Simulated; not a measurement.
Steps from a short run of molecular dynamics on a 2×2×1 supercell (16 atoms) of AlP (wurtzite), relaxed with r2SCAN; forces from PBEsol in a PAW code, 3×3×2 mesh, Fermi-Dirac smearing of 0.086 eV, constant energy and volume (NVE), started at 1000 K. Spin polarisation is off, nuclei are classical, and the run is far too short for thermal averages. The structure comes from a prototype and may be hypothetical.

Cell vectors in Å:
```
 7.7331  0.0000  0.0000
-3.8666  6.6971  0.0000
 0.0000  0.0000  6.3521
```

Q: At 48 fs the positions in Å are
```
Al  -0.109   2.246  -0.184
Al   1.934   1.253   3.212
P    0.010   2.143   2.170
P    1.884   1.083   5.515
Al  -2.032   5.495  -0.039
Al   0.003   4.562   3.172
P   -1.878   5.737   2.404
P   -0.016   4.480   5.608
Al   3.807   2.128  -0.143
Al   5.869   1.182   3.099
P    3.846   2.283   2.307
P    5.709   1.059   5.492
Al   1.925   5.568   0.287
Al   4.139   4.407   3.198
P    2.068   5.566   2.696
P    3.782   4.392   5.656
```
What are the forces, and how far does the free energy (smearing included) lie above that of step 0, with the atoms on their sites?

A: 63.1 meV an atom; forces in eV/Å:
```
Al   0.186  -0.356   0.273
Al  -0.054  -0.124  -0.500
P    0.220   1.390   0.999
P   -0.732  -0.341   0.287
Al   0.451   0.344   0.476
Al   0.161  -0.904   0.044
P    0.310  -0.318  -0.593
P    0.095   0.401  -0.293
Al   0.172   0.574   0.971
Al  -0.788  -0.244   0.197
P    0.613  -0.551  -0.133
P    0.571  -0.389   0.149
Al  -0.118   0.025  -0.547
Al  -1.059   0.407   0.610
P    0.003  -0.105  -1.213
P   -0.032   0.192  -0.728
```

Time and hardware: the PBEsol dynamics run behind this (16 atoms in its input) took 99 s (wall time) on 4 threads of Arm Neoverse V2, with a peak memory of 0.73 GiB. The command was `dft run input.yaml --threads 4 --pin off --max-ram 3686MiB --backend cpu --events-out ev --progress --plain --runs-dir out`. The host was shared with other jobs. The program was a development build.
